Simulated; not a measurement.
Structure relaxation of K3Ir

Theory: DFT PBE, scalar-relativistic, plane waves, PAW. Cutoff 420 eV, Γ-centred k mesh, Gaussian smearing, no spin polarisation in the final step.

K3Ir was placed on the Na3As structure type (P6_3/mmc, No. 194), with Ir in place of As, K in place of Na, at a guessed volume.

```yaml
crystal:
  lattice:
    - [5.73553, 0.00000, 0.00000]
    - [-2.86777, 4.96712, 0.00000]
    - [0.00000, 0.00000, 10.02011]
  atoms:
    - { symbol: K, position: [0.00000, 0.00000, 0.25000] }
    - { symbol: K, position: [0.00000, 0.00000, 0.75000] }
    - { symbol: K, position: [0.33333, 0.66667, 0.58330] }
    - { symbol: K, position: [0.66667, 0.33333, 0.08330] }
    - { symbol: K, position: [0.33333, 0.66667, 0.91670] }
    - { symbol: K, position: [0.66667, 0.33333, 0.41670] }
    - { symbol: Ir, position: [0.33333, 0.66667, 0.25000] }
    - { symbol: Ir, position: [0.66667, 0.33333, 0.75000] }
```

Steps on the 12×12×4 mesh (8 atoms). 4 of 5 steps are shown, and the free energy counts from the last. Trial steps that were taken back and renewals of the plane-wave basis can be among the rows.

```json
{"step": "1", "ΔF (meV/atom)": "4.8", "V (Å³/atom)": "35.68", "P (GPa)": "-0.37", "largest force component (eV/Å)": "0.165"}
{"step": "2", "ΔF (meV/atom)": "0.9", "V (Å³/atom)": "35.23", "P (GPa)": "-0.18", "largest force component (eV/Å)": "0.053"}
{"step": "3", "ΔF (meV/atom)": "0.0", "V (Å³/atom)": "34.84", "P (GPa)": "0.00", "largest force component (eV/Å)": "0.013"}
{"step": "5", "ΔF (meV/atom)": "0.0", "V (Å³/atom)": "34.82", "P (GPa)": "0.00", "largest force component (eV/Å)": "0.007"}
```

A final relaxation ran on a 12×12×4 mesh. The relaxed crystal, P6_3/mmc (No. 194):

Space group P6_3/mmc (No. 194). a = 5.635 Å, b = 5.635 Å, c = 10.131 Å, α = 90.00°, β = 90.00°, γ = 120.00°
```tsv
atom	site	symmetry	x	y	z
K	2b	-6m2	0.0000	0.0000	0.2500
K	4f	3m.	0.3333	0.6667	0.5783
Ir	2c	-6m2	0.3333	0.6667	0.2500
```

```yaml
Volume_per_atom: 34.82 Å³
Density: 3.69 g/cm³
Energy_over_the_elements: 0.68 eV/atom
Gap_on_the_12×12×4_mesh: 0 eV (a metal)
```

Formation energies are uncorrected and refer to the elements' standard structures at the same level.

The final run used a 12×12×4 mesh on its 8-atom cell and 0.10 eV smearing. The k mesh leaves about 4 meV/atom of noise in metals. Spin–orbit coupling is left out.

A structure relaxed within its symmetry needn't be a true minimum.

Cost: 2 runs of about 4.5 core-minutes in all, on Arm Neoverse V2 (shared hosts).